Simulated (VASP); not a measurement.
# Settings for MoS₂: density of states

MoS₂, P6_3/mmc (no. 194), 6 atoms in the cell. RevPBE; PAW potentials Mo_sv, S (PBE set). VASP 6.6.1.

Wanted: density of states by 0.5 eV bins within 8 %.

What the run is for: density of states.

Caution: the series after EDIFF ran at its loose choice, so their scatter is partly unfinished convergence.

POSCAR:
```
MoS2
1.0
    3.1690000000      0.0000000000      0.0000000000
   -1.5845000000      2.7444345046      0.0000000000
    0.0000000000      0.0000000000     12.3240000000
Mo S
2 4
Direct
    0.6666666667      0.3333333333      0.7500000000
    0.3333333333      0.6666666667      0.2500000000
    0.6666666667      0.3333333333      0.3770000000
    0.3333333333      0.6666666667      0.8770000000
    0.6666666667      0.3333333333      0.1230000000
    0.3333333333      0.6666666667      0.6230000000
```

The series start from Plane-wave cutoff (eV): 300; k-point mesh: 13 × 13 × 3; Energy points (NEDOS): 2001; Occupations for the DOS: ISMEAR=-5; Electronic threshold (eV): 1e-6; Precision mode (PREC): Accurate. Each series keeps the choices made before it, and each single choice may use up half of a tolerance. Times cover all steps of a run.

## Plane-wave cutoff (eV)

| Plane-wave cutoff (eV) | Density of states by 0.5 eV bins, largest deviation against the largest value |
|---|---|
| 210 | 1.3 % |
| 260 | 0.88 % |
| 300 | 0.88 % |
| 340 | 0.87 % |
| 420 | 0.022 % |
| 520 (reference) | 0 % |

Chosen: 210, the loosest value from which every tighter one stays within half of the tolerance.

## k-point mesh

| k-point mesh | Density of states by 0.5 eV bins, largest deviation against the largest value |
|---|---|
| 6 × 6 × 2 | 18 % |
| 7 × 7 × 2 | 8.7 % |
| 9 × 9 × 2 | 6.8 % |
| 11 × 11 × 3 | 3.5 % |
| 13 × 13 × 3 | 3.3 % |
| 16 × 16 × 4 | 1.2 % |
| 20 × 20 × 5 | 0.99 % |
| 23 × 23 × 6 (reference) | 0 % |

Chosen: 11 × 11 × 3.

## Energy points (NEDOS)

| Energy points (NEDOS) | Density of states by 0.5 eV bins, largest deviation against the largest value | Time (s) |
|---|---|---|
| 301 | 3.6 % | 29 |
| 501 | 1.5 % | 28 |
| 1001 | 1.1 % | 36 |
| 2001 | 1.1 % | 38 |
| 4001 (reference) | 0 % | 33 |

Chosen: 301.

## Occupations for the DOS

| Occupations for the DOS | Density of states by 0.5 eV bins, largest deviation against the largest value | Time (s) |
|---|---|---|
| ISMEAR=-5 | 0 % | 29 |
| ISMEAR=-4 | 0 % | 34 |
| ISMEAR=0 SIGMA=0.05 | 11 % | 31 |
| ISMEAR=0 SIGMA=0.1 | 10 % | 34 |
| ISMEAR=-15 SIGMA=0.025 | 0 % | 33 |

Chosen: ISMEAR=-5; no other choice that stays within half of the tolerance saves 30 % of the time.

## Electronic threshold (eV)

| Electronic threshold (eV) | Density of states by 0.5 eV bins, largest deviation against the largest value | Time (s) |
|---|---|---|
| 0.001 | 0.3 % | 27 |
| 0.0001 | 0.98 % | 24 |
| 1e-5 | 0.82 % | 28 |
| 1e-6 (reference) | 0 % | 29 |

Chosen: 0.001.

## Precision mode (PREC)

| Precision mode (PREC) | Density of states by 0.5 eV bins, largest deviation against the largest value | Time (s) |
|---|---|---|
| Normal | 0.33 % | 17 |
| Accurate (reference) | 0 % | 27 |

Chosen: Normal.

## All choices together

| Input | Density of states by 0.5 eV bins, largest deviation against the largest value | Time (s) |
|---|---|---|
| the program's defaults in the DOS step but for cutoff and precision (naive) | 42 % | 32 |
| chosen settings | 4.3 % | 17 |
| reference settings throughout | 0 % | 362 |

The tolerance is met.

## The input

INCAR.step1:
```
GGA = RE
ISMEAR = 0
SIGMA = 0.03
LWAVE = False
LCHARG = True
NBANDS = 50
PREC = Normal
LASPH = True
LREAL = False
ALGO = Normal
EDIFF = 0.001
NELM = 120
GGA_COMPAT = False
ENCUT = 210
EFERMI = MIDGAP
LMAXMIX = 4
KPAR = 2
```

INCAR.step2, as INCAR.step1 but for:
```
- ISMEAR = 0
- SIGMA = 0.03
- LCHARG = True
+ ISMEAR = -5
+ LCHARG = False
+ NEDOS = 301
+ LORBIT = 11
+ EMIN = -5.9328
+ EMAX = 16.0672
+ ICHARG = 11
```

KPOINTS.step1:
```
k-points
0
Gamma
  8 8 2
```

KPOINTS.step2:
```
Automatic mesh
0
Gamma
  11 11 3
  0 0 0
```

Commands (each step's output is kept before the next begins):
```
cat potpaw_PBE.64/Mo_sv/POTCAR potpaw_PBE.64/S/POTCAR > POTCAR
cp INCAR.step1 INCAR
cp KPOINTS.step1 KPOINTS
mpirun -np 2 vasp_std > vasp.out
cp INCAR.step2 INCAR
cp KPOINTS.step2 KPOINTS
mpirun -np 2 vasp_std > vasp.out
```

The chosen input took VASP 6.6.1 17 s on 2 cores (Intel Xeon Platinum 8259CL @ 2.50GHz (Skylake/Cascade Lake)), a shared host.

## An input that fails: broad smearing (SIGMA = 0.5)

It runs to its end, but against the unchanged starting input it is off by 21 % in the density of states by 0.5 eV bins.

Changes against the starting input:
```
(step 2)
- ISMEAR = -5
- NELM = 120
- NEDOS = 2001
+ ISMEAR = 0
+ NELM = 53
+ NEDOS = 301
+ SIGMA = 0.5
```
